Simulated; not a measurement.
# InP: levels at named points, part 3 of 3

Aim: the gap, band edges and levels at named points of InP.

unnamed code; DFT PBEsol, scalar-relativistic, plane waves, PAW. Earlier steps stand in the parts before. Steps at another level of theory say so in their titles or inputs.

## Step 7: The run at HSE06

The input, input.yaml:

```yaml
crystal:
  lattice:
    - [0.0, 2.9390910341, 2.9390910341]
    - [2.9390910341, 0.0, 2.9390910341]
    - [2.9390910341, 2.9390910341, 0.0]
  atoms:
    - { symbol: In, position: [0.0, 0.0, 0.0] }
    - { symbol: P, position: [0.25, 0.25, 0.25] }
basis:
  ecutwfc: 420
kpoints:
  mp_grid: { grid: [6, 6, 6] }
  band_path:
    path:
      - [0.0, 0.0, 0.0]
      - [-0.5, -0.5, 0.0]
      - [-0.375, -0.375, 0.25]
      - [-0.375, 0.0, 0.375]
      - [0.0, 0.0, 0.5]
      - [-0.5, -0.25, 0.25]
    npoints: 1
hamiltonian:
  xc: hse06
scf:
  occupations: { method: fixed }
  n_extra_bands: 4
output:
  eigenvalues: true
```

Command:

```sh
$ dft run input.yaml --threads 2 --pin off --max-ram 5120MiB --backend cpu --events-out ev --progress --plain --runs-dir out
```

Log:

```text
Warning: RAYON_NUM_THREADS=2 ignored (pool sized by the plan → 2); use --threads N
scf.n_extra_bands = 4 over 9 filled bands (N_el = 18.0): the run solves 13 bands
Engine: dft, x86_64-unknown-linux-gnu
Pseudopotentials: kind: paw
Pseudopotential: In, paw, valence charge 13, recommended cutoff 420 eV (normal), In.paw
Pseudopotential: P, paw, valence charge 5, recommended cutoff 420 eV (normal), P.paw
Functional definition: HSE06
  parameter a = 0.25
  parameter omega = 0.11/bohr
  exchange = pbe_x - a*pbe_x_sr(omega) + a*exact_x_sr(omega)
  correlation = pbe_c
davidson cushion auto → on  (no smearing: the cushion is to keep the highest requested band from converging to the state above it; pin scf.eigensolver.cushion to override)
Crystal: 2 atoms, lattice volume = 50.777 Å³
Basis set: ecut = 420 eV, 965 PW (Γ)
Bands: 13, of which v1, the nominal top of the filled ones, is band 9 counted from 1 (8 counted from 0)
Symmetry: 24 space group operations
Space group: F-43m (ITA 216), of the structure as read, at distance tolerance 3.7e-5 Å
k-points: 16 of 216 (time reversal used)
Non-local potential: In, projectors of the file, l = 0: 2, l = 1: 2, l = 2: 2, l = 3: 2
Non-local potential: P, projectors of the file, l = 0: 2, l = 1: 2, l = 2: 2
PAW form: soft (Blöchl's): semilocal exchange-correlation on the pseudo side does not see the compensation charge
PAW frozen core: In, regenerated for the run's functional, and the local potential with it (the file was generated under x = pbe(κ = 0.804, μ = 0.2195149727645171), c = pbe(β = 0.06672455060314922))
PAW frozen core: P, regenerated for the run's functional, and the local potential with it (the file was generated under x = pbe(κ = 0.804, μ = 0.2195149727645171), c = pbe(β = 0.06672455060314922))
PAW one-centre angular grid: In, 590 points (default); XC on 64 Gauss nodes
PAW one-centre angular grid: P, 110 points (default); XC on 64 Gauss nodes
Initial density: superposition of atomic densities (neutral atoms: chi_scale 0, normalization atom), corrected by the library's trained network
Initial wavefunctions: pseudopotential atomic-orbital guess
Functional: x = pbe(κ = 0.804, μ = 0.2195149727645171), c = pbe(β = 0.06672455060314922), warm-up for x = pbe(κ = 0.804, μ = 0.2195149727645171) + 0.25 (exact − pbe) at short range (hse, ω = 0.20786987370883472 Å⁻¹), c = pbe(β = 0.06672455060314922); HSE06 as pw.x's `hse` composes it (authors' and Libxc's form: `xc: wpbeh`)
SCF iter   1: F=—  HF=-6353.978238 eV  |F-HF|=—  |Δ(HF+E_count)|=         —  Δρ=2.07e-3  dr2=4.63e-3  ethr=1.77e-3  ⟨swp⟩=8.0  Hψ=1062  notcnv=0
preconditioner: auto → none  [insulator: Δε(μ)=0.654 eV  Ē_g=14.740 eV  n_scr=14 (ndim 8)  ℏωp=22.1 eV  f_vac=0.021]
iter 2 solved again at ethr=1.24e-6 eV; its pass at ethr=2.57e-5 eV (dr2=2.23e-4 eV) is discarded
SCF iter   2: F=—  HF=-6353.977522 eV  |F-HF|=—  |Δ(HF+E_count)|=   7.16e-4  Δρ=5.32e-4  dr2=2.28e-4  ethr=1.24e-6  ⟨swp⟩=3.1  Hψ=1247  notcnv=0
SCF iter   3: F=-6353.977542 eV  HF=-6353.977513 eV  |F-HF|=2.96e-5  |Δ(HF+E_count)|=   9.75e-6  Δρ=1.94e-4  dr2=2.55e-5  ethr=1.24e-6  ⟨swp⟩=3.0  Hψ=551  notcnv=0
SCF 1 stopped early in 3 iterations: F = -6353.977542 eV  dr2 = 2.55e-5
Initial density: handed on by an earlier stage of this run
Initial wavefunctions: those handed on with the density
Functional: x = pbe(κ = 0.804, μ = 0.2195149727645171) + 0.25 (exact − pbe) at short range (hse, ω = 0.20786987370883472 Å⁻¹), c = pbe(β = 0.06672455060314922); HSE06 as pw.x's `hse` composes it (authors' and Libxc's form: `xc: wpbeh`)
Exchange kernel: α = 0.2500, screened, ω = 0.2079 Å⁻¹, Wigner–Seitz truncation, v(0) = 1046.7653 eV·Å³, q-mesh 6×6×6, nearest image of the exchange supercell L = 24.94 Å, pair-density grid 18×18×18, without the augmentation charges, whose exchange is taken in its separable form by FFT convolution over the k-point mesh (sized by the pseudopotential files, 24×24×24 at the most), smooth part of the exact exchange by density-matrix convolution
Frozen-core exchange: fock
SCF iter   1: F=—  HF=-6358.501533 eV  |F-HF|=—  |Δ(HF+E_count)|=         —  Δρ=5.33e-3  dr2=8.71e-3  ethr=1.42e-6  ⟨swp⟩=7.3  Hψ=1229  notcnv=0
preconditioner: auto → none  [insulator: Δε(μ)=1.385 eV  Ē_g=16.772 eV  n_scr=14 (ndim 8)  ℏωp=22.1 eV  f_vac=0.019]
SCF iter   2: F=—  HF=-6358.499440 eV  |F-HF|=—  |Δ(HF+E_count)|=   2.09e-3  Δρ=1.65e-3  dr2=1.52e-3  ethr=1.42e-6  ⟨swp⟩=4.0  Hψ=859  notcnv=0
SCF iter   3: F=—  HF=-6358.504567 eV  |F-HF|=—  |Δ(HF+E_count)|=   5.13e-3  Δρ=1.16e-3  dr2=4.03e-4  ethr=1.42e-6  ⟨swp⟩=4.1  Hψ=861  notcnv=0
SCF iter   4: F=—  HF=-6358.504484 eV  |F-HF|=—  |Δ(HF+E_count)|=   8.24e-5  Δρ=1.96e-4  dr2=2.13e-5  ethr=1.42e-6  ⟨swp⟩=2.2  Hψ=485  notcnv=0
SCF iter   5: F=-6358.504548 eV  HF=-6358.504549 eV  |F-HF|=8.95e-7  |Δ(HF+E_count)|=   6.50e-5  Δρ=1.04e-4  dr2=3.34e-6  ethr=7.71e-8  ⟨swp⟩=4.2  Hψ=703  notcnv=0
SCF 2 stopped early in 5 iterations: F = -6358.504548 eV  dr2 = 3.34e-6
hybrid outer 1: dexx = +5.870e-3 eV, tail = 1.37e-5 eV
Exchange kernel: α = 0.2500, screened, ω = 0.2079 Å⁻¹, Wigner–Seitz truncation, v(0) = 1046.7653 eV·Å³, q-mesh 6×6×6, nearest image of the exchange supercell L = 24.94 Å, pair-density grid 18×18×18, without the augmentation charges, whose exchange is taken in its separable form by FFT convolution over the k-point mesh (sized by the pseudopotential files, 24×24×24 at the most), smooth part of the exact exchange by density-matrix convolution
Frozen-core exchange: fock
SCF iter   1: F=—  HF=-6358.504438 eV  |F-HF|=—  |Δ(HF+E_count)|=         —  Δρ=4.10e-5  dr2=5.72e-7  ethr=3.80e-7  ⟨swp⟩=2.6  Hψ=493  notcnv=0
preconditioner: auto → none  [insulator: Δε(μ)=1.449 eV  Ē_g=16.738 eV  n_scr=14 (ndim 8)  ℏωp=22.1 eV  f_vac=0.017]
iter 2 solved again at ethr=2.29e-10 eV; its pass at ethr=2.94e-9 eV (dr2=4.11e-8 eV) is discarded
SCF iter   2: F=-6358.504438 eV  HF=-6358.504438 eV  |F-HF|=8.34e-9  |Δ(HF+E_count)|=   1.40e-7  Δρ=1.34e-5  dr2=7.48e-8  ethr=2.29e-10  ⟨swp⟩=2.1  Hψ=1321  notcnv=0
SCF 3 converged in 2 iterations: F = -6358.504438 eV  dr2 = 7.48e-8
hybrid outer 2: dexx = +1.557e-7 eV, tail = 1.58e-7 eV, Δε = 1.66e-3 eV (about 2.91e-4 eV left of the loop's levels)
the search or the solves at the SCF's close seem to have found levels that the self-consistency loop had missed (the run counts 1). By its estimate they hold under 1e-12 electrons; where the run keeps them, the occupations were computed again with them
NSCF: frozen V_eff on 6 k-points
hybrid SCF converged: 2 outer / 7 inner (+3 warm-up), last move |dexx| = 1.56e-7 eV, tail = 1.58e-7 eV
Stability not checked: this state was not tested for a lower state beside it, because the functional holds exact exchange (a hybrid, or Hartree-Fock), whose exchange loop this test does not read (fock_operator; see scf.lower_state_search)
Free energy (F): -6358.504438 eV
Frozen-core exchange: fock
Harris-Foulkes:  -6358.504438 eV  (|F-HF|=8.34e-9)
Internal energy: -6358.504438 eV  (E = F + TS)
E sigma→0 (E₀):  -6358.504438 eV
Fermi energy:    6.469876 eV
--- Per-component energies (eV) ---
  E_band       = -82.110886
  E_kinetic    = 313.518839
  E_local      = -1404.517428  (includes V_loc(G=0)·N_el)
  E_nonlocal   = 401.210673
  E_hartree    = 555.370135
  E_xc         = -220.713138
  E_vxc        = -128.308347  (∫ρ·V_xc dr)
  E_exx        = -40.468026  (= α·E_x^exact, valence–valence)
  E_paw        = -4746.200973  (= ΣΔE_a)
  E_vpaw       = -293.816358  (= ΣTr[D̂ρ^β])
  E_aug_tail   = 0.000030  (compensation charges beyond the density's cutoff)
  E_ewald      = -1217.140127
  E_core_change = 0.435577  (= ΣΔE_core)
  E_smearing   = -0.000000  (= −TS)
  E_closure    = -0.000000  (closes the sum)
  Σ components = -6358.504438   (vs F -6358.504438, Δ=0.00e0)
--- Band table (eV; the first three rows and the last of 16) ---
  k-point 0: bands = ["-9.4440", "-9.4440", "-9.4440", "-9.2831", "-9.2831", "-6.2046", "6.4699", "6.4699", "6.4699", "7.9188", "11.3832", "11.3832", "11.3832"]
  k-point 1: bands = ["-9.4728", "-9.4317", "-9.4317", "-9.2828", "-9.2828", "-5.8693", "4.2055", "6.1470", "6.1470", "9.0168", "11.7890", "11.8520", "11.8520"]
  k-point 2: bands = ["-9.5272", "-9.4116", "-9.4116", "-9.2773", "-9.2773", "-5.0032", "1.5549", "5.6358", "5.6358", "8.8726", "12.1960", "12.1960", "13.6881"]
  k-point 15: bands = ["-9.5964", "-9.3718", "-9.3474", "-9.3118", "-9.2630", "-3.6014", "0.4014", "3.4392", "3.4925", "10.4503", "10.9411", "14.2395", "14.5128"]
```

It took 78 s on 2 threads of AMD EPYC 7R43 (Zen 3), shared host; peak memory 1.6 GiB.

Levels at named points, in eV from the top of the last band filled by count:

| point | band 7 | band 8 | band 9 | band 10 | band 11 | band 12 |
| --- | --- | --- | --- | --- | --- | --- |
| Γ | 0.00 | 0.00 | 0.00 | 1.45 | 4.91 | 4.91 |
| X | -6.20 | -2.51 | -2.51 | 2.38 | 2.99 | 10.35 |
| U | -6.03 | -3.56 | -2.09 | 3.05 | 5.26 | 8.51 |
| K | -6.03 | -3.56 | -2.09 | 3.05 | 5.26 | 8.51 |
| L | -6.20 | -1.05 | -1.05 | 2.23 | 5.65 | 5.65 |
| W | -6.02 | -3.19 | -3.11 | 5.04 | 5.36 | 6.48 |

## Step 8: All levels side by side

| level | k mesh | gap (eV) | least direct gap (eV) | top at | bottom at | CPU time (s) |
| --- | --- | --- | --- | --- | --- | --- |
| PBEsol on the hybrid's mesh | 6×6×6 | 0.57 | 0.57 | Γ | Γ | 2.5 |
| HSE06 | 6×6×6 | 1.45 | 1.45 | Γ | Γ | 150 |

Gaps are by band count over the mesh and the named points; a gap of 0 means that the bands overlap or touch.

## Step 9: Summary of results

The summary covers parts 1 to 3. Changes of volume or cell count from the first structure of part 1.

| quantity | value |
| --- | --- |
| relaxed cell (conventional) | a = 5.878 Å, b = 5.878 Å, c = 5.878 Å, α = 90.00°, β = 90.00°, γ = 90.00° |
| space group (0.01 Å) | F-43m (No. 216) |
| volume | 25.39 Å³/atom |
| formation energy (elements from runs with the same settings, not shown) | -0.21 eV/atom |
| gap, HSE06 | 1.45 eV, direct |

In words: The relaxed volume is 0.9 % larger than at the start. Measured lattice constant a of InP: 5.86875 Å (291.15 K; a printed reference work, data compilation). This calculation gives 5.878 Å (+0.2 %). That is the cell relaxed with PBEsol, without thermal expansion or zero-point motion. At HSE06 the gap is 1.45 eV, from Γ to Γ. A measured gap of InP is 1.4236 eV (direct; 1.6 K; a printed reference work, data compilation); the calculated 1.45 eV misses it by +0.03 eV. That is HSE06, the nearest rung, at the geometry relaxed with PBEsol, without temperature or excitons.
